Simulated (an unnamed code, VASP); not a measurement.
## TiSi in VASP and in the unnamed code

```
Ti Si
1.0
     4.24202    0.00000    0.00000
    -2.12101    3.67370    0.00000
     0.00000    0.00000   23.80000
Ti Si
1 1
Direct
  0.00000 0.00000 0.29412
  0.33333 0.66667 0.29412
```

The cell was built by a generator and needn't be a form met in nature.

Alike in both runs: task single point; functional PBE; k mesh 12 × 12 × 1; occupations gaussian, width 0.02 eV; no spin polarisation.

```csv
,VASP,unnamed code
version,VASP 6.6.1,unnamed code
potentials or method,"VASP PAW PBE potentials, release 64 (Ti_sv, Si)","scalar-relativistic, plane waves, PAW"
plane-wave cutoff (eV),520,420
valence electrons in the cell,16,16
```

```tsv
	VASP	unnamed code	unnamed code less VASP
gap on the k mesh at the Fermi level (eV)	0.38	0.40	+0.018
least direct gap on the mesh (eV)	0.69	0.71	+0.019
```

With one functional, cell and mesh, what is left measures potentials, basis and numerics.

A hybrid or GW would open this gap; PBE tends to underestimate it.

Time and hardware:

|  | VASP | unnamed code |
| --- | --- | --- |
| wall time | not given | 82 s |
| run on | 1 core | 1 thread |
| processor | Intel Xeon Platinum 8259CL (Skylake/Cascade Lake) | Arm Neoverse V1 |
| launch command | `mpirun -np 1 vasp_std > vasp.out` | `dft run input.yaml --threads 1 --pin off --max-ram 2048MiB --backend cpu --events-out ev --progress --plain --runs-dir out` |

Each time is that of a single run on a shared host, so it is rough. A run may also have computed things that aren't shown. The unnamed code was a development build.
